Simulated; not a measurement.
Method: DFT PBE, scalar-relativistic, plane waves, PAW. All cells share a 420 eV cutoff and Γ-centred k meshes spaced at most about 0.3 Å⁻¹ (about 0.25 or finer for metals, 2π included). No spin polarisation.

All energies are static (0 K, no zero-point motion).

Compare these two cells of Si2As, each relaxed at this level.

A.

Space group P4/nmm:1 (No. 129). a = 3.593 Å, b = 3.593 Å, c = 7.919 Å, α = 90.00°, β = 90.00°, γ = 90.00°
```csv
atom,site,symmetry,x,y,z
Si,2a,-4m2,0.0000,0.0000,0.0000
Si,2c,4mm,0.5000,0.0000,0.6971
As,2c,4mm,0.5000,0.0000,0.3629
```

B.

Space group I4_1/amd:1 (No. 141). a = 4.834 Å, b = 4.834 Å, c = 8.729 Å, α = 90.00°, β = 90.00°, γ = 90.00°
| atom | site | symmetry | x | y | z |
| --- | --- | --- | --- | --- | --- |
| Si | 8e | 2mm. | 0.0000 | 0.5000 | 0.1057 |
| As | 4b | -4m2 | 0.5000 | 0.0000 | 0.2500 |

Question: Which would you expect to be lower, and how large is the difference?

Answer: B is lower, by 176 meV/atom. A has space group P4/nmm (No. 129), 17.0 Å³/atom and no gap on its mesh; B has space group I4_1/amd (No. 141), 17.0 Å³/atom and no gap. Counting As atoms around Si (those within 1.25 times the shortest such distance or 1.15 times the sum of covalent radii, 1.27 where that leaves under three; a plus sign parts nearer from farther groups; the shortest distance is added where it exceeds 1.18 times the sum of covalent radii; a slash parts the counts of unlike sites), A has Si 4 from 3.4 Å/5 and B has Si 2+1. A holds Si–Si nets (shortest 2.54 Å); B holds Si–Si bonds in all directions (shortest 2.44 Å). Even the lower one lies +0.25 eV/atom against the reference forms of the elements (uncorrected), so neither is stable at this level. In A, Si on a site of symmetry -4m2 has 4 Si at 2.54 Å and 4 Si at 3.00 Å; Si on a site of symmetry 4mm has 5 As at 2.58–2.65 Å and 4 Si at 3.00 Å; As has 5 Si at 2.58–2.65 Å. In B, around Si lie 3 Si at 2.44–2.52 Å, 2 As at 2.59 Å and 1 As at 3.10 Å; As has 4 Si at 2.59 Å. Both come from invented guesses.

Cells relaxed within their symmetry can be saddle points.
